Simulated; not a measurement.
A simulated pattern of a form of Cd4SeS3. Kinematic powder pattern with Cu Kα radiation (1.5418 Å), neutral-atom form factors and the Lorentz–polarisation factor, no thermal motion; peaks from 8° to 90° over 1 % of the strongest.

```tsv
2θ (°)	d (Å)	I (%)
17.62	5.034	2.4
20.94	4.242	2.2
24.23	3.673	76
25.78	3.455	52
27.50	3.244	100
28.55	3.127	1.3
32.24	2.777	1.5
33.45	2.679	3.3
34.82	2.577	2.1
35.67	2.517	32
41.73	2.164	1.2
42.63	2.121	64
45.39	1.998	1.4
46.54	1.952	64
49.63	1.837	10
50.49	1.808	46
51.48	1.775	17
53.00	1.728	2.1
56.76	1.622	7.9
59.09	1.563	2.2
64.02	1.454	1.0
64.94	1.436	22
67.45	1.388	7.6
68.99	1.361	13
70.28	1.339	5.1
73.16	1.294	16
73.51	1.288	7.1
75.56	1.258	1.0
78.04	1.224	10.0
80.83	1.189	24
83.82	1.154	10.0
84.03	1.152	1.6
88.54	1.104	9.8
89.09	1.099	2.1
```

The cell is a computed one, relaxed with DFT PBE, scalar-relativistic, plane waves, PAW, from a structure search; it needn't be the ground state.

Task: Give the space group, the cell and the sites.

Result: Space group P6_3mc (No. 186), hexagonal, a = 8.483 Å, c = 6.911 Å. Cd on a site of symmetry m is surrounded by 3 S at 2.57 Å and 1 Se at 2.66 Å; Cd on a site of symmetry 3m has 3 S at 2.58 Å and 1 Se at 2.68 Å; Se has 4 Cd at 2.66–2.68 Å; around S lie 4 Cd at 2.57–2.58 Å.

```cif
data_structure
_symmetry_space_group_name_H-M 'P6_3mc'
_symmetry_Int_Tables_number 186
_cell_length_a 8.4834
_cell_length_b 8.4834
_cell_length_c 6.9105
_cell_angle_alpha 90.000
_cell_angle_beta 90.000
_cell_angle_gamma 120.000
_cell_volume 430.71
loop_
_atom_site_label
_atom_site_type_symbol
_atom_site_symmetry_multiplicity
_atom_site_Wyckoff_symbol
_atom_site_fract_x
_atom_site_fract_y
_atom_site_fract_z
_atom_site_occupancy
Cd1 Cd 6 c 0.16250 0.83750 0.37124 1
Cd2 Cd 2 b 0.33333 0.66667 0.88860 1
Se1 Se 2 b 0.33333 0.66667 0.50066 1
S1 S 6 c 0.16571 0.83429 0.99900 1
```

This is the computed cell; others can give like lines.

One of the runs behind this, the PBE cell relaxation (16 atoms in its input), took 4.1 min on one thread of Intel Xeon 6975P-C (Granite Rapids), with a peak memory of 1.3 GiB. The command was `dft run input.yaml --threads 1 --pin off --max-ram 2560MiB --backend cpu --events-out ev --progress --plain --runs-dir out`. The host was shared, and the program was a development build.
